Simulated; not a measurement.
input.yaml

```yaml
crystal:
  lattice:
    - [2.456883812, 0.0, 0.0]
    - [-1.228441906, 2.1277237953, 0.0]
    - [0.0, 0.0, 4.0424329359]
  atoms:
    - { symbol: Ni, position: [0.3333333333, 0.6666666667, 0.25], spin: 0.657 }
    - { symbol: Ni, position: [0.6666666667, 0.3333333333, 0.75], spin: 0.657 }
hamiltonian:
  xc: blyp
  pseudopotentials:
    kind: paw
    paw:
      Ni: "pseudopotentials/Ni.paw"
basis:
  ecutwfc: 420
  fft_grid_basis: typed
kpoints:
  mp_grid: { grid: [16, 16, 9], shift: [0, 0, 0] }
magnetization:
  spin_polarized: true
scf:
  occupations: { method: fermi_dirac, width: 0.05 }
  lower_state_search: "off"
output:
  stress: true
  write_density: true
  write_potential: true
  elf: true
  volumetric_format: npy
```

Output

```
Engine: dft, x86_64-unknown-linux-gnu
Pseudopotentials: kind: paw
Pseudopotential: Ni, paw, valence charge 18, recommended cutoff 420 eV (normal) 
Functional definition: BLYP
  parameter beta = 0.0042
  parameter a = 0.04918
  parameter b = 0.132
  parameter c = 0.2533
  parameter d = 0.349
  exchange = b88_x(beta = beta)
  correlation = lyp_c(a = a, b = b, c = c, d = d)
Crystal: 2 atoms, lattice volume = 21.132 Å³
Basis set: ecut = 420 eV, 391 PW (Γ), exchange–correlation on 36×36×60 points (8 copies of the dense FFT grid, shifted against one another)
Bands: 23, of which v1, the nominal top of the filled ones, is band 18 counted from 1 (17 counted from 0)
Symmetry: 24 space group operations
Space group: P63/mmc (ITA 194), of the structure as read, at distance tolerance 2.8e-5 Å
Magnetic group: BNS 194.263 (UNI 1493), of the structure as read, at distance tolerance 2.8e-5 Å
k-points: 150 of 2304
Non-local potential: Ni, projectors of the file, l = 0: 3, l = 1: 2, l = 2: 3, l = 3: 1
PAW form: soft (Blöchl's): semilocal exchange-correlation on the pseudo side does not see the compensation charge
PAW frozen core: Ni, regenerated for the run's functional, and the local potential with it (the file was generated under x = pbe(κ = 0.804, μ = 0.2195149727645171), c = pbe(β = 0.06672455060314922))
PAW one-centre angular grid: Ni, 590 points (default); XC on 64 Gauss nodes
Initial density: superposition of atomic densities (chi_scale 0.1, normalization cell)
Starting moments: Σ|m| = 1.314 μB on 2 of 2 sites
Initial wavefunctions: pseudopotential atomic-orbital guess
Functional: x = b88, c = lyp
iter 1 solved again at ethr=1.11e-3 eV; its pass at ethr=3.10e-3 eV (dr2=3.98e-1 eV) is discarded
SCF iter   1: F=—  HF=-11696.450961 eV  |F-HF|=—  |Δ(HF+E_count)|=         —  Δρ=3.45e-2 (↑3.45e-2 ↓2.46e-2)  dr2=3.98e-1  dr2_m=1.14e-2  M=1.114 μB ∫|m|=1.175 μB  β_m=0.30  ethr=1.11e-3  ⟨swp⟩=1.0  Hψ=35014  notcnv=0
SCF iter   2: F=—  HF=-11696.433429 eV  |F-HF|=—  |Δ(HF+E_count)|=   1.75e-2  Δρ=1.66e-2 (↑1.66e-2 ↓7.24e-3)  dr2=6.44e-2  dr2_m=9.85e-3  M=1.134 μB ∫|m|=1.210 μB  β_m=0.30  ethr=1.10e-3  ⟨swp⟩=2.8  Hψ=11072  notcnv=0
SCF iter   3: F=—  HF=-11696.431988 eV  |F-HF|=—  |Δ(HF+E_count)|=   1.44e-3  Δρ=1.11e-2 (↑1.11e-2 ↓4.25e-3)  dr2=2.19e-2  dr2_m=6.79e-3  M=1.137 μB ∫|m|=1.227 μB  β_m=0.30  ethr=1.79e-4  ⟨swp⟩=2.0  Hψ=9225  notcnv=0
SCF iter   4: F=—  HF=-11696.421595 eV  |F-HF|=—  |Δ(HF+E_count)|=   1.04e-2  Δρ=6.51e-3 (↑4.05e-3 ↓6.51e-3)  dr2=6.15e-4  dr2_m=5.17e-3  M=1.143 μB ∫|m|=1.243 μB  β_m=1.00  ethr=6.09e-5  ⟨swp⟩=2.5  Hψ=12518  notcnv=0
SCF iter   5: F=—  HF=-11696.424624 eV  |F-HF|=—  |Δ(HF+E_count)|=   3.03e-3  Δρ=2.99e-3 (↑7.42e-4 ↓2.99e-3)  dr2=5.72e-4  dr2_m=5.93e-4  M=1.142 μB ∫|m|=1.270 μB  β_m=1.00  ethr=1.71e-6  ⟨swp⟩=2.0  Hψ=13451  notcnv=0
SCF iter   6: F=—  HF=-11696.426676 eV  |F-HF|=—  |Δ(HF+E_count)|=   2.05e-3  Δρ=1.59e-3 (↑1.66e-4 ↓1.59e-3)  dr2=2.96e-4  dr2_m=1.15e-4  M=1.146 μB ∫|m|=1.280 μB  β_m=1.00  ethr=1.59e-6  ⟨swp⟩=2.0  Hψ=10712  notcnv=0
SCF iter   7: F=—  HF=-11696.427874 eV  |F-HF|=—  |Δ(HF+E_count)|=   1.20e-3  Δρ=7.83e-4 (↑1.36e-4 ↓7.83e-4)  dr2=5.58e-5  dr2_m=3.58e-5  M=1.149 μB ∫|m|=1.286 μB  β_m=1.00  ethr=8.22e-7  ⟨swp⟩=2.0  Hψ=11040  notcnv=0
SCF iter   8: F=—  HF=-11696.428571 eV  |F-HF|=—  |Δ(HF+E_count)|=   6.97e-4  Δρ=4.83e-4 (↑1.83e-4 ↓4.83e-4)  dr2=1.21e-5  dr2_m=1.97e-5  M=1.151 μB ∫|m|=1.290 μB  β_m=0.30  ethr=1.55e-7  ⟨swp⟩=2.0  Hψ=9941  notcnv=0
Mixer restart at iter 8: flushing history
spin-set hold released at iteration 8 (site moments contracting): the magnetisation degrees of freedom join the quasi-Newton model from the next iteration; the mixer history was flushed
SCF iter   9: F=—  HF=-11696.429062 eV  |F-HF|=—  |Δ(HF+E_count)|=   4.90e-4  Δρ=5.18e-4 (↑3.91e-4 ↓5.18e-4)  dr2=2.53e-6  dr2_m=3.85e-5  M=1.153 μB ∫|m|=1.293 μB  β_m=0.65  ethr=3.36e-8  ⟨swp⟩=2.0  Hψ=10008  notcnv=0
SCF iter  10: F=—  HF=-11696.429627 eV  |F-HF|=—  |Δ(HF+E_count)|=   5.66e-4  Δρ=1.06e-3 (↑1.18e-4 ↓1.06e-3)  dr2=1.26e-4  dr2_m=5.52e-5  M=1.161 μB ∫|m|=1.305 μB  β_m=0.71  ethr=7.04e-9  ⟨swp⟩=3.0  Hψ=15182  notcnv=0
SCF iter  11: F=—  HF=-11696.429645 eV  |F-HF|=—  |Δ(HF+E_count)|=   1.74e-5  Δρ=7.99e-4 (↑7.99e-4 ↓4.93e-4)  dr2=1.87e-4  dr2_m=4.99e-6  M=1.160 μB ∫|m|=1.305 μB  β_m=0.60  ethr=7.04e-9  ⟨swp⟩=3.1  Hψ=15595  notcnv=0
SCF iter  12: F=—  HF=-11696.429610 eV  |F-HF|=—  |Δ(HF+E_count)|=   3.42e-5  Δρ=9.68e-5 (↑9.68e-5 ↓5.66e-5)  dr2=2.48e-6  dr2_m=1.39e-7  M=1.162 μB ∫|m|=1.306 μB  β_m=0.62  ethr=7.04e-9  ⟨swp⟩=2.6  Hψ=13382  notcnv=0
iter 13 met the thresholds in force, and the SCF goes on: an eigenvalue changes by 0.64 meV, over its tolerance of 0.50 meV (output.eigenvalues, Limitations)
SCF iter  13: F=-11696.429610 eV  HF=-11696.429610 eV  |F-HF|=2.08e-8  |Δ(HF+E_count)|=   3.14e-7  Δρ=1.08e-5 (↑1.08e-5 ↓9.08e-6)  dr2=3.30e-8  dr2_m=4.67e-9  M=1.162 μB ∫|m|=1.307 μB  β_m=0.65  ethr=2.78e-10  ⟨swp⟩=7.0  Hψ=45905  notcnv=0
SCF iter  14: F=-11696.429610 eV  HF=-11696.429610 eV  |F-HF|=4.18e-10  |Δ(HF+E_count)|=  3.06e-10  Δρ=3.44e-6 (↑2.43e-6 ↓3.44e-6)  dr2=1.64e-9  dr2_m=8.65e-10  M=1.162 μB ∫|m|=1.307 μB  ethr=9.16e-11  ⟨swp⟩=5.1  Hψ=37818  notcnv=0
the search or the solves at the SCF's close seem to have found levels that the self-consistency loop had missed (the run counts 1). By its estimate they hold under 1e-12 electrons; where the run keeps them, the occupations were computed again with them
SCF 1 converged in 14 iterations: F = -11696.429610 eV  dr2 = 1.64e-9
SCF converged after 14 iterations
an eigenvalue changed by more than its tolerance at an iteration that met the thresholds in force, so the SCF went on 1 time: the last check found none over its tolerance
Magnetization: 1.1618 μB (18.5809 up, 17.4191 down)
Absolute magnetization: 1.3082 μB (∫|ρ↑−ρ↓|, with the PAW one-centre terms)
Spin contamination: 0.0100 ħ² per cell (⟨S²⟩ above its minimum at these occupations)
Per-site moments (μB) at R_I (Å): [(0.6124905915398775, 1.0134645724407714), (0.6124905915398775, 1.0134645724407714)]
Free energy (F): -11696.429610 eV
Harris-Foulkes:  -11696.429610 eV  (|F-HF|=4.18e-10)
Internal energy: -11696.394603 eV  (E = F + TS)
E sigma→0 (E₀):  -11696.412107 eV
Entropy (-TS):   -0.035007 eV (-17.503 meV/atom)
Fermi energy:    19.301635 eV
--- Per-component energies (eV) ---
  E_band       = -527.081024
  E_kinetic    = 568.130205
  E_local      = -6782.507931  (includes V_loc(G=0)·N_el)
  E_nonlocal   = 1263.823661
  E_hartree    = 2844.550119
  E_xc         = -167.065856
  E_vxc        = -215.107362  (∫ρ·V_xc dr)
  E_paw        = -3282.702698  (= ΣΔE_a)
  E_vpaw       = -1050.516559  (= ΣTr[D̂ρ^β])
  E_aug_tail   = 0.000934  (compensation charges beyond the density's cutoff)
  E_ewald      = -6140.630712
  E_core_change = 0.007674  (= ΣΔE_core)
  E_smearing   = -0.035007  (= −TS)
  E_closure    = -0.000000  (closes the sum)
  Σ components = -11696.429610   (vs F -11696.429610, Δ=0.00e0)
--- Stress (GPa, compression-positive) ---
       16.762024      -0.000000      -0.000000
        0.000000      16.762024      -0.000000
       -0.000000      -0.000000      17.411498
  P = ⅓ Tr σ = 16.9785 GPa (169.785 kbar)
--- Band table (eV; the first three rows and the last of 300) ---
  k-point 0 ↑: bands = ["-84.1433", "-84.1056", "-44.7092", "-44.5313", "-44.5313", "-44.4974", "-44.4974", "-44.4684", "10.1251", "14.3009", "16.7915", "16.9024", "16.9024", "17.1788", "17.1788", "17.6319", "17.6319", "18.6220", "18.6220", "19.0162", "25.0548", "42.4322", "44.1876"]
  k-point 1 ↑: bands = ["-84.1421", "-84.1067", "-44.7020", "-44.5303", "-44.5303", "-44.4984", "-44.4984", "-44.4758", "10.2477", "14.2520", "16.7629", "16.8785", "16.8785", "17.1510", "17.1510", "17.6951", "17.6951", "18.5225", "18.6131", "18.6131", "25.8226", "42.3991", "43.7096"]
  k-point 2 ↑: bands = ["-84.1389", "-84.1100", "-44.6814", "-44.5273", "-44.5273", "-44.5014", "-44.5014", "-44.4969", "10.6099", "14.0510", "16.6852", "16.8362", "16.8362", "17.0780", "17.0780", "17.5834", "17.8503", "17.8503", "18.5799", "18.5799", "27.6330", "40.9446", "42.5751"]
  k-point 149 ↓: bands = ["-83.3213", "-83.3208", "-43.9424", "-43.9419", "-43.9005", "-43.8891", "-43.7807", "-43.7779", "16.0094", "16.0432", "16.3832", "16.4229", "16.9632", "17.0234", "18.1199", "18.2861", "19.3341", "19.3845", "24.5340", "24.9645", "26.9035", "27.6093", "28.9426"]
```

Command:

```sh
dft run input.yaml --threads 2 --pin off --max-ram 5120MiB --backend cpu --events-out ev --progress --plain --runs-dir out
```

On 2 threads of Intel(R) Xeon(R) Platinum 8488C (Sapphire Rapids) (shared host) this took about 8.7 s of wall time and 15 s of CPU time.
